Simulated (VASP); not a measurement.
InBi:

```
CELL_PARAMETERS angstrom
0.00000 3.36092 3.36092
3.36092 0.00000 3.36092
3.36092 3.36092 0.00000
ATOMIC_POSITIONS crystal
In 0.00000 0.00000 0.00000
Bi 0.25000 0.25000 0.25000
```

The cell was built by a generator and needn't be a form met in nature.

Program: VASP 6.6.1. Alike in all runs: task band structure; potentials or basis VASP PAW PBE potentials, release 64 (In_d, Bi_d); cell as given; cutoff (eV) 520; smearing gaussian 0.03 eV. Hardware: 1 thread of Intel(R) Xeon(R) 6975P-C (Granite Rapids), with other jobs on the host.

Question: Order these runs on this cell by their wall time, lowest first.
A. level TB-mBJ; spin SOC, no magnetisation; k mesh 6 × 6 × 6
B. level PBEsol; spin SOC, no magnetisation; k mesh 6 × 6 × 6
C. level TB-mBJ; spin off; k mesh 10 × 10 × 10
D. level PBEsol; spin off; k mesh 10 × 10 × 10

Answer: D (92 s), C (190 s), B (420 s), A (920 s).
